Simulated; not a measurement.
**A single-point run on HgSe**

Aim: for HgSe, a database entry, slightly rescaled, find whether it is a metal or has a gap, how the charge is shared and how far the cell is from equilibrium. The atoms and the cell stay fixed.

Method: DFT, r2SCAN, no spin polarisation, plane waves, PAW.

## (1) The structure

It takes space group F-43m (No. 216, cubic). Conventional cell: a = 6.133 Å, b = 6.133 Å, c = 6.133 Å, α = 90.00°, β = 90.00°, γ = 90.00°. Hg (site symmetry -43m) has 4 Se at 2.66 Å as nearest neighbours. Se (site symmetry -43m) is surrounded by 4 Hg at 2.66 Å.

As a file:

```xyz
2
Lattice="0.0000 3.0664 3.0664 3.0664 0.0000 3.0664 3.0664 3.0664 0.0000" Properties=species:S:1:pos:R:3 pbc="T T T"
Hg    0.0000    0.0000    0.0000
Se    1.5332    1.5332    1.5332
```

Its first density is an earlier solution for the same cell, read from a checkpoint.

## (2) The calculation

The input, input.yaml:

```yaml
crystal:
  lattice:
    - [0.0, 3.06635315, 3.06635315]
    - [3.06635315, 0.0, 3.06635315]
    - [3.06635315, 3.06635315, 0.0]
  atoms:
    - { symbol: Hg, position: [0.0, 0.0, 0.0] }
    - { symbol: Se, position: [0.25, 0.25, 0.25] }
  symmetry: { tolerance: 0.0003 }
kpoints:
  mp_grid: { grid: [10, 10, 10], shift: [0, 0, 0] }
  band_path:
    path:
      - [0.0, 0.0, 0.0]
      - [-0.5, -0.5, 0.0]
      - [-0.375, -0.375, 0.25]
      - [-0.375, 0.0, 0.375]
      - [0.0, 0.0, 0.0]
      - [0.0, 0.0, 0.5]
      - [-0.5, -0.25, 0.25]
      - [-0.5, -0.5, 0.0]
    npoints: 8
magnetization:
  spin_polarized: false
scf:
  occupations: { method: fermi_dirac }
  lower_state_search: "off"
  max_iter: 200
hamiltonian:
  pseudopotentials: { kind: paw }
  xc: r2scan
basis:
  ecutwfc: 500
  fft_grid_basis: typed
output:
  forces: true
  stress: true
  eigenvalues: true
  bader: true
  populations: true
  elf: true
  write_potential: true
  volumetric_format: npy
  dos:
    e_range: [-12, 8]
    de: 0.05
    projected: { site_lists: { Hg: [Hg], Se: [Se] } }
checkpoint:
  read: saved_state
```

What does the calculation give? Wanted: largest force; pressure; character; Bader charges.

As calculated:

| quantity | value |
| --- | --- |
| largest force | 0.000 eV/Å |
| pressure | 1.3 GPa |
| formation energy (elements from separate runs) | -0.25 eV/atom |
| character | semimetal |
| density of states, mean within 0.25 eV of the Fermi level | 0.005 per eV per cell |
| Bader charges | Hg +0.43, Se -0.43 e |

It is a semimetal on this mesh; within 0.25 eV of the Fermi level the density of states averages 0.005 per eV per cell. Hg loses most charge (+0.43 e on average) and Se gains most (-0.43 e). Against the elements' reference phases (alpha-Hg (rhombohedral), Se trigonal (grey) selenium; separate runs with the same functional) the formation energy is -0.25 eV per atom, so it holds against falling apart into elements. At 1.3 GPa the cell is compressed and would expand.

Against the measured gap of HgSe, -0.24 eV (0 K; a printed reference work, data compilation), the calculated 0.00 eV is off by +0.24 eV. The calculation is for zero temperature, without spin-orbit coupling, at a pressure of 1.3 GPa, and reads a Kohn-Sham gap on the points sampled.

**Sources of the measured values.**

All values are compiled ones for bulk crystals, except where a film is named. HgSe is known to depart from stoichiometry and is normally n-type through native defects, so the electron concentration varies from sample to sample.

The cubic lattice constant at room temperature is given as 6.0853 ± 0.0005 Å [1] and as 6.084 Å [3]; 6.084 Å also appears in [2]. Thermal expansion and zero-point motion make the room-temperature cell larger than a static one, but only slightly, by roughly 0.01 Å at most, since HgSe expands little. The Hg–Se bond length is 2.63 Å [4], as the cell edge requires. The density is 8.25 g/cm³ [8], also in keeping with the cell, and the specific heat cp at room temperature is 0.18 J/(g K) [8], close to the classical limit.

At 295 K the reflectivity of bulk material peaks at 2.82 eV (E₁) and 3.13 eV (E₁+Δ₁) [10]. In the absorption of a thin film the same two transitions peak at 2.87 and 3.20 eV [10]. The splittings are 0.31 and 0.33 eV. They come from spin-orbit coupling, so a calculation without it has a single E₁ transition to set against each pair. These are peak positions in spectra, and reflectivity and absorption peaks need not coincide.

Core levels measured by XPS with Al Kα radiation, on a scale that puts the calibrant line at 283.8 eV, are Se 3d₅/₂ 53.26, 3d₃/₂ 54.00, 3p₃/₂ 159.59, 3p₁/₂ 165.40 and 3s 228.46 eV [11]. The spin-orbit splittings, 0.74 eV for 3d and 5.81 eV for 3p, do not depend on that choice of reference.

The electron effective mass is 0.019 m₀ at 95 K and 0.05 m₀ at room temperature [9]. The conduction band is strongly nonparabolic, so the mass depends on electron concentration, and neither value is a fine test of the curvature at the band edge.

HgSe is a semimetal with inverted bands, and its negative "gap" is the separation Γ₆ − Γ₈. The values are −0.24 eV at 0 K [6], −0.10 eV at room temperature, an old value [7], and −0.061 eV [5]. Warming makes this separation less negative, so the 0 K value is the better one to set beside a static calculation.

The high-temperature Grüneisen parameter derived from thermal expansion, 0.17 [12], is unusually low and comes from an older compilation, so it should be used with caution.

Sources

[1] a printed reference work, on crystal structures and unit cells of minerals
[2] a printed reference work, on semiconductor and metal property tables, Fermi-Dirac integrals
[3] a printed reference work, on general properties of tetrahedral semiconductors
[4] a printed reference work, on covalent radii and interatomic distances in crystals
[5] a printed reference work, on physical parameters of semiconductors and physical constants
[6] a printed reference work, on band gaps and effective masses of semiconductors
[7] a printed reference work, on superconductor critical fields and semiconductor general properties
[8] a printed reference work, on thermal and physical properties of solid materials
[9] a printed reference work, on surface electrical properties of mercury chalcogenide semiconductors
[10] a printed reference work, on optical absorption and reflectance of semiconductors
[11] a printed reference work, on core-level binding energies of selenium and silicon compounds
[12] a printed reference work, on thermal conductivity of diamond-like nonmetallic crystals

A printed reference work, data compilation reports, for a bulk crystal of HgSe at 0 K: band gap -0.24 eV.

Run time: the run behind this (2 atoms in its input) took 26 s (wall time) on one thread (processor not recorded). The program was a development build.
